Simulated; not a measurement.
Method: DFT PBE, scalar-relativistic, plane waves, PAW. All cells share a 420 eV cutoff and Γ-centred k meshes spaced at most about 0.3 Å⁻¹ (about 0.25 or finer for metals, 2π included). No spin polarisation.

These are static total energies at zero pressure.

Compare these two cells of Rb3S, each relaxed at this level.

A. Space group Fm-3m (No. 225), cubic, a = 8.939 Å. Rb on a site of symmetry m-3m is surrounded by 8 Rb at 3.87 Å and 6 S at 4.47 Å; around Rb on a site of symmetry -43m lie 4 Rb at 3.87 Å, 4 S at 3.87 Å and 6 Rb at 4.47 Å; S is surrounded by 8 Rb at 3.87 Å and 6 Rb at 4.47 Å.

B. Space group I4/mmm (No. 139), tetragonal, a = 5.472 Å, c = 11.265 Å. Around Rb on a site of symmetry -4m2 lie 8 Rb at 3.87–3.93 Å and 4 S at 3.93 Å; around Rb on a site of symmetry 4/mmm lie 4 S at 3.87 Å and 8 Rb at 3.93 Å; S has 12 Rb at 3.87–3.93 Å.

Question: Which would you expect to be lower, and how large is the difference?

Answer: B is lower, by 34 meV/atom. A has the BiF3 (D0_3) type, space group Fm-3m (No. 225), 44.6 Å³/atom and no gap on its mesh; B has space group I4/mmm (No. 139), 42.2 Å³/atom and no gap. Counting Rb atoms around S (those within 1.25 times the shortest such distance or 1.15 times the sum of covalent radii; a plus sign parts nearer from farther groups; the shortest distance is added where it is long for a bond), A has S 8+6 from 3.9 Å and B has S 12 from 3.9 Å. The denser one is the lower, and pressure would at first widen the difference. Both come from invented guesses. The lowest form computed isn't among them: it has space group Pm-3m (No. 221), 40.3 Å³/atom and lies 82 meV/atom below the best shown.

In Fm-3m, I4/mmm an odd number of electrons in the primitive cell allows no gap without spin; a larger cell or a magnetic state could open one. A magnetic state wasn't ruled out in cells without spin, among them Fm-3m, I4/mmm. Cells relaxed within their symmetry can be saddle points. Some structure types and database cells were kept out of the candidates from the start, so a known form may be missing.
